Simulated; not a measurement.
Runs of the program on HfC. Symmetry: Imm2, No. 44, orthorhombic system. The conventional cell has a = 2.793 Å, b = 4.994 Å, c = 3.695 Å, α = 90.00°, β = 90.00°, γ = 90.00°. Hf (site symmetry mm2) has 2 C at 1.80 Å as nearest neighbours. C (site symmetry mm2) has 2 Hf at 1.80 Å as nearest neighbours. The cell was built by a generator and needn't be a form met in nature.

| task | level | cell | smearing | gap on the mesh (eV) | pressure (GPa) | relaxed volume (Å³/atom) | largest force (eV/Å) |
| --- | --- | --- | --- | --- | --- | --- | --- |
| relaxation of cell and atoms | revPBE | relaxed | fermi-dirac 0.05 eV | none | 0.0 | (a) | - |
| single point | PBE | as given | gaussian 0.015 eV | 0.38 | 66.7 | - | 11.48 |
| relaxation of cell and atoms | LDA | relaxed | fermi-dirac 0.05 eV | none | 0.0 | 11.95 | - |
| single point | PBE | as given | gaussian 0.022 eV | 0.38 | 66.7 | - | 11.48 |
| single point | PBE | as given | gaussian 0.028 eV | 0.38 | 66.7 | - | 11.48 |

Alike in all rows: potentials or basis built-in PAW; no spin polarisation; k mesh 12 × 12 × 12; cutoff (eV) 420.

Problem. Estimate the missing entries.

Solution. (a) 12.74.

Caveats: the pressure on the cell as given is tens of GPa (some runs); spin-orbit coupling is left out, which moves the levels of the heavy elements (some runs); forces of over 1 eV/Å show positions far from the minimum, so gaps and moduli don't describe the material at rest (some runs); the plane-wave basis is chosen anew once the cell has moved, so the energies of steps on either side of that aren't comparable (some runs); the PAW data sets come from PBE, with cores solved anew for the run's functional, which leaves a small shift of forces and pressure (some runs).

A k mesh can miss the band edges, and the runs leave out spin-orbit coupling on Hf.

A gap of «none» marks a metal or a gap under the smearing width.

Wall times with 2 atoms in the input: PBE single point (3 runs), 5.8 to 9.1 s each; LDA cell relaxation, 95 s; revPBE cell relaxation, 96 s. They ran on 2 threads of Intel Xeon at 2.7 GHz. Launch command: `dft run input.yaml --threads 2 --pin off --max-ram 5632MiB --backend cpu --events-out ev --progress --plain --runs-dir out`. The times give a sense of scale, and aren't a controlled comparison. The hosts were shared, so the times are rough. The program was a development build.
